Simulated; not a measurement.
All numbers below come from an electronic-structure code, DFT PBE, scalar-relativistic, plane waves, PAW. All cells share a 420 eV cutoff and Γ-centred k meshes spaced at most about 0.3 Å⁻¹ (about 0.25 or finer for metals, 2π included). No spin polarisation.

Temperature and zero-point effects are left out.

Two relaxed structures of CdSb2O2:

A. Space group P4/mbm (No. 127), tetragonal, a = 8.481 Å, c = 3.190 Å. Cd is surrounded by 4 Sb at 3.00 Å, 2 Cd at 3.19 Å and 8 O at 3.64 Å; around Sb lie 2 O at 2.04 Å and 2 Cd at 3.00 Å; O is surrounded by 2 Sb at 2.04 Å, 3 O at 3.19–3.36 Å and 4 Cd at 3.64 Å.

B. Space group I4/mmm (No. 139), tetragonal, a = 3.689 Å, c = 13.780 Å. Around Cd lie 8 Sb at 3.36 Å and 4 Cd at 3.69 Å; around Sb lie 4 O at 2.27 Å and 4 Cd at 3.36 Å; O has 4 Sb at 2.27 Å and 4 O at 2.61 Å.

Question: Which would you expect to be lower, and how large is the difference?

Answer: A is lower, by 6 meV/atom. A has space group P4/mbm (No. 127), 22.9 Å³/atom and no gap on its mesh; B has space group I4/mmm (No. 139), 18.8 Å³/atom and no gap. The shortest distance is 2.04 Å (Sb–O) in A and 2.27 Å (Sb–O) in B. The lower one is the more open, so pressure narrows the difference. Both come from invented guesses.

The k mesh leaves some 4 meV/atom of noise in the energy of each metallic cell. These runs have no spin–orbit coupling, which can matter for Sb. Cells relaxed within their symmetry can be saddle points.
